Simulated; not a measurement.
A crystal relaxed with r2SCAN in a plane-wave code has space group P3m1 (No. 156) and a = 3.792 Å, c = 10.099 Å.

```json
{"atom": "Sc", "site": "1b", "x": "0.3333", "y": "0.6667", "z": "0.0168"}
{"atom": "Sc", "site": "1b", "x": "0.3333", "y": "0.6667", "z": "0.4557"}
{"atom": "Sc", "site": "1c", "x": "0.6667", "y": "0.3333", "z": "0.2338"}
{"atom": "Xx", "site": "1c", "x": "0.6667", "y": "0.3333", "z": "0.7232"}
{"atom": "N", "site": "1b", "x": "0.3333", "y": "0.6667", "z": "0.2203"}
{"atom": "N", "site": "1b", "x": "0.3333", "y": "0.6667", "z": "0.6649"}
{"atom": "N", "site": "1c", "x": "0.6667", "y": "0.3333", "z": "0.4401"}
{"atom": "N", "site": "1c", "x": "0.6667", "y": "0.3333", "z": "0.9953"}
```

The r2SCAN gap is indirect, 2.33 eV (M to K), below the direct gap of 2.47 eV at H. HSE06 gives an indirect gap of 3.03 eV, from M to K; the least direct gap is 3.17 eV at H. With PBE the valence top lies at M and the conduction bottom at K, 2.05 eV higher; the smallest vertical gap, at H, is 2.19 eV. Meshes: r2SCAN 12×12×4, HSE06 6×6×2, PBE 12×12×4.

Q: Which element is Xx?
A. La
B. Lu
C. Y

A: A. Xx is La: an ordered 8-atom cell of LaSc₃N₄ on the wurtzite lattice (P3m1) (no longer in that coordination). Around Sc lie 4 N at 2.06–2.20 Å; around Sc lie 5 N at 2.11–2.38 Å; around Sc lie 5 N at 2.08–2.41 Å; around La lie 3 N at 2.27 Å; around N lie 5 Sc at 2.06–2.38 Å; around N lie 1 Sc at 2.11 Å and 3 La at 2.27 Å; around N lie 4 Sc at 2.08–2.19 Å; around N lie 4 Sc at 2.20–2.41 Å.

No spin polarisation. The prototype was imposed, so other structures may be more stable.

The runs are scalar-relativistic, without spin-orbit coupling.

The meshes of the hybrids are coarse, so their gaps aren't converged to the digits shown.

Time and hardware: 6 timed runs behind this (inputs of 8 atoms) took 18 s to 2.7 min of wall time each (median 86 s), on 4 threads of Arm Neoverse V1. Of these: PBE band structure, 18 s; r2SCAN single point, 25 s; r2SCAN relaxation, 61 s; PBE relaxation, 1.8 min; HSE06 single point, 2.6 min. Launch command: `dft run input.yaml --threads 4 --pin off --max-ram 6451MiB --backend cpu --events-out ev --progress --plain --runs-dir out`. Each time covers all that its run computed. The hosts were shared, and the program was a development build.
